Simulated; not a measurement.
## Bands of CsBr

```
Cs Br
1.0
     0.00000    3.69216    3.69216
     3.69216    0.00000    3.69216
     3.69216    3.69216    0.00000
Cs Br
1 1
Direct
  0.00000 0.00000 0.00000
  0.50000 0.50000 0.50000
```

Atoms are numbered in the order listed.

The structure comes from a relaxation in the same program, started in the rocksalt type, and has space group Fm-3m. Whether it is a known phase or the ground state wasn't checked.

Spin–orbit coupling is left out, though it moves levels of the heavy atoms by tenths of an eV or more.

Method: DFT, PBE, all-electron LAPW, scalar-relativistic.

Numerical set-up: a Γ-centred 10×10×10 k mesh, Fermi–Dirac smearing of 0.03 eV, basis error target 1 meV/atom, no spin polarisation.

Points in fractions of the reciprocal vectors of this cell: Γ (0, 0, 0), X (0.5, 0, 0.5), U (0.625, 0.25, 0.625), K (0.375, 0.375, 0.75), L (0.5, 0.5, 0.5), W (0.5, 0.25, 0.75). The path joins them by straight lines in the order Γ–X–U–K–Γ–L–W–X; legs that retrace an earlier one aren't tabulated. Energies are in eV from the top of the valence band.

**Question.** Is there a gap, and where are the band edges?

**Answer.** 4.28 eV, direct at Γ.

**Question.** List the levels between -8 and 6 eV at the symmetry points.

**Answer.** 
Γ: -6.19 (×3), 0.00 (×3), 4.28
X: -6.45, -6.29 (×2), -0.13, -0.03 (×2), 5.12
U: -6.40, -6.27, -6.25, -0.29, -0.17, -0.12, 5.75
K: -6.40, -6.27, -6.25, -0.29, -0.17, -0.12, 5.75
L: -6.25, -6.20 (×2), -0.66, -0.31 (×2)
W: -6.37 (×2), -6.20, -0.37, -0.10 (×2)

Run time: the run behind this (2 atoms in its input) took 15 s on one thread (processor not recorded). The program was a development build.
